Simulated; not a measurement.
Rb2TeI6 in the vacancy-ordered double perovskite structure at its r2SCAN geometry, run at 2 levels of theory. The calculation is non-magnetic, and the structure need not be a phase that has been made.

The PBE+SOC input:
```yaml
crystal:
  lattice:
    - [0.0, 5.8851077348, 5.8851077348]
    - [5.8851077348, 0.0, 5.8851077348]
    - [5.8851077348, 5.8851077348, 0.0]
  atoms:
    - { symbol: Rb, position: [0.25, 0.25, 0.25] }
    - { symbol: Rb, position: [0.75, 0.75, 0.75] }
    - { symbol: Te, position: [0.0, 0.0, 0.0] }
    - { symbol: I, position: [0.2505759245, 0.7494240755, 0.7494240755] }
    - { symbol: I, position: [0.2505759245, 0.7494240755, 0.2505759245] }
    - { symbol: I, position: [0.7494240755, 0.2505759245, 0.7494240755] }
    - { symbol: I, position: [0.7494240755, 0.2505759245, 0.2505759245] }
    - { symbol: I, position: [0.7494240755, 0.7494240755, 0.2505759245] }
    - { symbol: I, position: [0.2505759245, 0.2505759245, 0.7494240755] }
kpoints:
  mp_grid: { grid: [4, 4, 4] }
  band_path:
    path:
      - [0.0, 0.0, 0.0]
      - [0.5, 0.0, 0.5]
      - [0.625, 0.25, 0.625]
      - [0.375, 0.375, 0.75]
      - [0.5, 0.5, 0.5]
      - [0.5, 0.25, 0.75]
    npoints: 1
hamiltonian:
  xc: pbe
scf:
  occupations: { method: fermi_dirac, width: 0.02 }
  n_extra_bands: 12
magnetization:
  noncollinear: true
  spin_orbit: true
output:
  forces: true
  stress: true
  eigenvalues: true
  write_density: true
  write_potential: true
  elf: true
  volumetric_format: npy
```

Main results, then, where recorded, the levels near the gap in eV from the Fermi energy (columns number the bands from 0), one row a point of the path (Γ, X, U, K, L, W):
```
Crystal: 9 atoms, lattice volume = 407.655 Å³
Symmetry: 48 space group operations + 48 with time reversal
Magnetic group: BNS 225.117 (UNI 1619)
```
```
Basis set: ecut = 420 eV, 7823 PW (Γ)
k-points: 8 of 64
SCF converged after 10 iterations
Free energy (F): -58621.085717 eV
Fermi energy:    4.669729 eV
--- Forces (eV/Å), atoms counted from 1 ---
  atom   1  Rb      0.00000      0.00000      0.00000
  atom   2  Rb      0.00000      0.00000      0.00000
  atom   3  Te      0.00000      0.00000      0.00000
  atom   4  I     -0.12422      0.00000      0.00000
  atom   5  I       0.00000      0.12422      0.00000
  atom   6  I       0.00000    -0.12422      0.00000
  atom   7  I       0.12422      0.00000      0.00000
  atom   8  I       0.00000      0.00000    -0.12422
  atom   9  I       0.00000      0.00000      0.12422
--- Stress (GPa, compression-positive) ---
        0.619102       0.000000       0.000000
        0.000000       0.619102       0.000000
        0.000000       0.000000       0.619102
  P = ⅓ Tr σ = 0.6191 GPa (6.191 kbar)
```

With PBE+SOC the valence top lies at Γ and the conduction bottom at L, 1.05 eV higher; the smallest vertical gap, at L, is 1.36 eV.

PBE0. Against the first input these blocks differ (the band path and keys that only write files left aside):
```yaml
kpoints:
  mp_grid: { grid: [2, 2, 2] }
hamiltonian:
  xc: pbe0
scf:
  occupations: { method: fixed }
  n_extra_bands: 6
```
(magnetization left out)

```
Basis set: ecut = 420 eV, 7823 PW (Γ)
k-points: 3 of 8
hybrid outer 1: dexx = +2.707e-2 eV, tail = 1.26e-4 eV
hybrid outer 2: dexx = +2.760e-6 eV, tail = 7.73e-8 eV, Δε = 2.86e-3 eV, ΔF = 1.13e-2 eV/Å
hybrid outer 3: dexx = +2.090e-9 eV, tail = 1.87e-9 eV, Δε = 6.48e-5 eV, ΔF = 1.21e-4 eV/Å
hybrid SCF converged: 3 outer / 14 inner (+4 warm-up)
Free energy (F): -58629.801675 eV
Fermi energy:    3.053078 eV
--- Forces (eV/Å), atoms counted from 1 ---
  atom   1  Rb      0.00000      0.00000      0.00000
  atom   2  Rb      0.00000      0.00000      0.00000
  atom   3  Te      0.00000      0.00000      0.00000
  atom   4  I       0.26063      0.00000      0.00000
  atom   5  I       0.00000    -0.26063      0.00000
  atom   6  I       0.00000      0.26063      0.00000
  atom   7  I     -0.26063      0.00000      0.00000
  atom   8  I       0.00000      0.00000      0.26063
  atom   9  I       0.00000      0.00000    -0.26063
--- Stress (GPa, compression-positive) ---
       -0.001505       0.000000       0.000000
        0.000000      -0.001505       0.000000
        0.000000       0.000000      -0.001505
  P = ⅓ Tr σ = -0.0015 GPa (-0.015 kbar)
```
```tsv
band_64	band_65	band_66	band_67	band_68	band_69	band_70
-0.854	-0.188	-0.188	-0.188	3.253	3.253	3.253
-0.993	-0.867	-0.209	0.000	3.512	3.512	3.677
-0.881	-0.781	-0.366	-0.026	3.281	3.640	3.779
-0.881	-0.781	-0.366	-0.026	3.281	3.640	3.779
-0.616	-0.512	-0.512	-0.330	2.498	3.989	3.989
-0.806	-0.585	-0.585	0.002	3.503	3.608	3.608
```

With PBE0 the valence top lies at W and the conduction bottom at L, 2.50 eV higher; the smallest vertical gap, at L, is 2.83 eV. The mean stress, 0.0 GPa, is small, and the program warns that its thresholds are loose for a hybrid's stress.

Small level splittings and stresses of the hybrids carry the error of their coarser meshes.

Totals of different functionals, or with and without spin-orbit coupling, can't be compared.

Only the levels marked +SOC include spin-orbit coupling.

The meshes of the hybrids are coarse, so their gaps aren't converged to the digits shown.

Time and hardware: 5 timed runs behind this (inputs of 9 atoms) needed 27 s to 3.6 min of wall time each (median 95 s), on 4 threads (processor not recorded). Of these: PBE band structure, 27 s; PBE relaxation, 39 s; r2SCAN relaxation, 95 s; PBE0 single point, 3.6 min. Launch command: `dft run input.yaml --threads 4 --pin off --max-ram 5529MiB --backend cpu --events-out ev --progress --plain --runs-dir out`. Each time covers all that its run computed. The program was a development build.
